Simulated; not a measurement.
Li2O (antifluorite), relaxed with r2SCAN: the symmetry is Fm-3m (No. 225, cubic); a = 4.573 Å in the conventional setting, 7.97 Å³ an atom. O is surrounded by 8 Li at 1.98 Å; Li is surrounded by 4 O at 1.98 Å. The cell was then strained (x, y and z are the cube axes), with the atoms relaxed again; stress is positive in compression. The values are computed, spin-unpolarised, and not measurements.

- Uniaxial -1.07 % along x, other directions held: r2SCAN's stress changes by +2.37 GPa along the strain and +0.25 GPa across it.
- Isotropic +1.0 % on every length: the pressure changes by -2.45 GPa, and the HSE06 gap (Γ → X) goes from 6.654 to 6.584 eV.
- Epitaxial strain of +1.5 % in the (001) plane: the free normal strain is -0.27 % and the in-plane stress changes by -3.36 GPa.

(1) Estimate C₁₁, C₁₂ and the bulk modulus from the uniaxial step.

(2) What bulk modulus does the isotropic step give?

(3) Give the volume deformation potential of that gap and its pressure coefficient.

(4) What do the film's normal strain and stress say about the elastic constants?

(5) How much elastic energy does the film store, with 7.97 Å³ an atom?

Results:

(1) With compression positive, C₁₁ ≈ −Δσ∥/ε = (-2.37)/(-0.0107) = 221 GPa and C₁₂ ≈ (-0.25)/(-0.0107) = 23 GPa; B = (C₁₁ + 2C₁₂)/3 = 89 GPa. A one-sided step carries third-order terms: it reads high by some per cent.

(2) Δ ln V = 3 ln(1.0100) = +0.0299, so B ≈ −ΔP/Δ ln V = 82 GPa, against 89 GPa from C₁₁ and C₁₂; one-sided steps of finite size carry third-order terms.

(3) a_V = ΔE_g/Δ ln V = (-0.070)/(+0.0299) = -2.34 eV; dE_g/dP = −a_V/B = +29 meV/GPa, with HSE06's gap and r2SCAN's modulus.

(4) ε⊥/ε∥ = (-0.0027)/(+0.0150) = -0.18, which linear elasticity sets to −2C₁₂/C₁₁ = -0.21 from the uniaxial step. The biaxial modulus is M = −Δσ/ε∥ = 224 GPa (C₁₁ + C₁₂ − 2C₁₂²/C₁₁ = 240 GPa).

(5) u = M ε∥² = −Δσ ε∥ = +3.36 × (+0.0150) = 0.0504 GPa, and 1 GPa Å³ is 6.2415 meV: 2.51 meV an atom. The total energies of the two runs differ by 2.56 meV an atom.

The meshes of the hybrids are coarse, so their gaps aren't converged to the digits shown.

Wall times with 3 atoms in the input: r2SCAN single point (4 runs), 1 to 3.4 s each on 2 to 4 threads; HSE06 single point (2 runs), 18 to 34 s each on 2 threads. The processor wasn't recorded. Each time covers all that its run computed. The program was a development build.
